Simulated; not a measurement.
An input:

```yaml
crystal:
  lattice:
    - [3.0363648562, 0.0, 0.0]
    - [-1.5181824281, 2.6295691007, 0.0]
    - [0.0, 0.0, 10.2204830815]
  atoms:
    - { symbol: Hg, position: [0.0, 1.0, 0.0] }
    - { symbol: Hg, position: [0.0, 1.0, 0.5] }
    - { symbol: Hg, position: [0.3333333333, 0.6666666667, 0.25] }
    - { symbol: Hg, position: [0.6666666667, 0.3333333333, 0.75] }
hamiltonian:
  xc: lda
  pseudopotentials:
    kind: paw
    paw:
      Hg: "pseudopotentials/Hg.paw"
basis:
  ecutwfc: 420
  fft_grid_basis: typed
kpoints:
  mp_grid: { grid: [13, 13, 4], shift: [0, 0, 0] }
magnetization:
  spin_polarized: false
scf:
  occupations: { method: fermi_dirac, width: 0.1 }
  lower_state_search: "off"
output:
  stress: true
```

Terminal output

```
Warning: the record states the generating functional pbe (its physics header spells it `PBE`), which answers neither for hamiltonian.xc's functional nor for the lda family's — results may be inconsistent (PPs are generated against a specific XC)
Engine: dft, aarch64-unknown-linux-gnu
Pseudopotentials: kind: paw
Pseudopotential: Hg, paw, valence charge 20, recommended cutoff 420 eV (normal) 
Functional definition: SPW92
  exchange = slater_x
  correlation = pw_c
Crystal: 4 atoms, lattice volume = 81.604 Å³
Basis set: ecut = 420 eV, 1583 PW (Γ)
Bands: 46, of which v1, the nominal top of the filled ones, is band 40 counted from 1 (39 counted from 0)
Symmetry: 24 space group operations
Space group: P63/mmc (ITA 194), of the structure as read, at distance tolerance 4.3e-5 Å
k-points: 63 of 676
Non-local potential: Hg, projectors of the file, l = 0: 3, l = 1: 2, l = 2: 2, l = 3: 1
PAW form: soft (Blöchl's): semilocal exchange-correlation on the pseudo side does not see the compensation charge
PAW frozen core: Hg, regenerated for the run's functional, and the local potential with it (the file was generated under x = pbe(κ = 0.804, μ = 0.2195149727645171), c = pbe(β = 0.06672455060314922))
PAW one-centre angular grid: Hg, 590 points (default); XC on 64 Gauss nodes
Initial density: superposition of atomic densities (neutral atoms: chi_scale 0, normalization atom), corrected by the library's trained network
Initial wavefunctions: pseudopotential atomic-orbital guess
Functional: x = slater, c = lda
SCF iter   1: F=—  HF=-54089.517864 eV  |F-HF|=—  |Δ(HF+E_count)|=         —  Δρ=5.91e-3  dr2=1.21e-2  ethr=1.77e-3  ⟨swp⟩=6.1  Hψ=9562  notcnv=0  defer=11
SCF iter   2: F=—  HF=-54089.516439 eV  |F-HF|=—  |Δ(HF+E_count)|=   1.42e-3  Δρ=3.00e-3  dr2=2.15e-3  ethr=1.51e-5  ⟨swp⟩=2.1  Hψ=4762  notcnv=0  defer=12
SCF iter   3: F=—  HF=-54089.515948 eV  |F-HF|=—  |Δ(HF+E_count)|=   4.91e-4  Δρ=6.27e-4  dr2=1.08e-4  ethr=2.68e-6  ⟨swp⟩=2.0  Hψ=4071  notcnv=0  defer=12
SCF iter   4: F=—  HF=-54089.515947 eV  |F-HF|=—  |Δ(HF+E_count)|=   1.26e-6  Δρ=8.56e-5  dr2=8.29e-6  ethr=1.35e-7  ⟨swp⟩=1.0  Hψ=2862  notcnv=0  defer=12
SCF iter   5: F=—  HF=-54089.515954 eV  |F-HF|=—  |Δ(HF+E_count)|=   7.83e-6  Δρ=2.71e-5  dr2=7.53e-7  ethr=1.04e-8  ⟨swp⟩=2.1  Hψ=4319  notcnv=0  defer=12
SCF iter   6: F=-54089.515954 eV  HF=-54089.515954 eV  |F-HF|=2.25e-8  |Δ(HF+E_count)|=   1.22e-7  Δρ=6.31e-6  dr2=4.16e-8  ethr=1.25e-10  ⟨swp⟩=4.0  Hψ=9759  notcnv=0
SCF 1 converged in 6 iterations: F = -54089.515954 eV  dr2 = 4.16e-8
SCF converged after 6 iterations
Free energy (F): -54089.515954 eV
Harris-Foulkes:  -54089.515954 eV  (|F-HF|=2.25e-8)
Internal energy: -54089.464180 eV  (E = F + TS)
E sigma→0 (E₀):  -54089.490067 eV
Entropy (-TS):   -0.051775 eV (-12.944 meV/atom)
Fermi energy:    17.655902 eV
--- Per-component energies (eV) ---
  E_band       = -1355.537126
  E_kinetic    = 2424.627780
  E_local      = -9065.458741  (includes V_loc(G=0)·N_el)
  E_nonlocal   = 319.601028
  E_hartree    = 3905.739279
  E_xc         = -880.687247
  E_vxc        = -1054.313179  (∫ρ·V_xc dr)
  E_paw        = -38620.599823  (= ΣΔE_a)
  E_vpaw       = -1791.461971  (= ΣTr[D̂ρ^β])
  E_aug_tail   = 0.003342  (compensation charges beyond the density's cutoff)
  E_ewald      = -12174.994170
  E_core_change = 2.304371  (= ΣΔE_core)
  E_smearing   = -0.051775  (= −TS)
  E_closure    = -0.000000  (closes the sum)
  Σ components = -54089.515954   (vs F -54089.515954, Δ=0.00e0)
--- Stress (GPa, compression-positive) ---
        5.486651       0.000000       0.000000
        0.000000       5.486651       0.000000
        0.000000       0.000000       5.083911
  P = ⅓ Tr σ = 5.3524 GPa (53.524 kbar)
```

Run time: the run behind this (4 atoms in its input) took 4.2 s of wall time on 2 threads of Arm Neoverse V1. The host was shared, and the program was a development build.
